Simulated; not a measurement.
The calculation used DFT PBE, scalar-relativistic, plane waves, PAW. Settings: cutoff 420 eV, Γ-centred meshes spaced at most about 0.3 Å⁻¹, and about 0.25 Å⁻¹ or finer for metals (2π included), Gaussian smearing. No spin polarisation.

All energies are static (0 K, no zero-point motion).

Two forms of GaP₂ were relaxed alike.

A.

```cif
data_structure
_symmetry_space_group_name_H-M 'Pnnm'
_symmetry_Int_Tables_number 58
_cell_length_a 4.9602
_cell_length_b 6.1256
_cell_length_c 3.6409
_cell_angle_alpha 90.000
_cell_angle_beta 90.000
_cell_angle_gamma 90.000
_cell_volume 110.63
loop_
_atom_site_label
_atom_site_type_symbol
_atom_site_symmetry_multiplicity
_atom_site_Wyckoff_symbol
_atom_site_fract_x
_atom_site_fract_y
_atom_site_fract_z
_atom_site_occupancy
Ga1 Ga 2 c 0.50000 0.00000 0.50000 1
P1 P 4 g 0.16578 0.10692 0.00000 1
```

B.

```cif
data_structure
_symmetry_space_group_name_H-M 'P-3m1'
_symmetry_Int_Tables_number 164
_cell_length_a 3.8150
_cell_length_b 3.8150
_cell_length_c 10.1422
_cell_angle_alpha 90.000
_cell_angle_beta 90.000
_cell_angle_gamma 120.000
_cell_volume 127.83
loop_
_atom_site_label
_atom_site_type_symbol
_atom_site_symmetry_multiplicity
_atom_site_Wyckoff_symbol
_atom_site_fract_x
_atom_site_fract_y
_atom_site_fract_z
_atom_site_occupancy
Ga1 Ga 2 d 0.66667 0.33333 0.70724 1
P1 P 2 d 0.33333 0.66667 0.04335 1
P2 P 2 d 0.66667 0.33333 0.36289 1
```

Task: Which would you expect to be lower, and how large is the difference?

Result: A is lower, by 93 meV/atom. A has the marcasite type, space group Pnnm (No. 58), 18.4 Å³/atom and no gap on its mesh; B has space group P-3m1 (No. 164), 21.3 Å³/atom and no gap. Counting P atoms around Ga (those within 1.25 times the shortest such distance or 1.15 times the sum of covalent radii, 1.27 where that leaves under three; a plus sign parts nearer from farther groups), A has Ga 6 and B has Ga 3+1. A holds P–P pairs (shortest 2.10 Å); B holds P–P nets (shortest 2.37 Å). In A, Ga has 6 P at 2.54–2.55 Å; around P lie 1 P at 2.10 Å and 3 Ga at 2.54–2.55 Å. In B, Ga is surrounded by 3 P at 2.31 Å and 1 P at 2.53 Å; around P on its first site lie 3 P at 2.37 Å and 1 Ga at 2.53 Å; P on its second site has 3 Ga at 2.31 Å. Both come from invented guesses.

Weakly bound directions are ill-defined at this level, which has no dispersion term (P-3m1), and this can change margins and order among such cells. Cells relaxed within their symmetry can be saddle points.
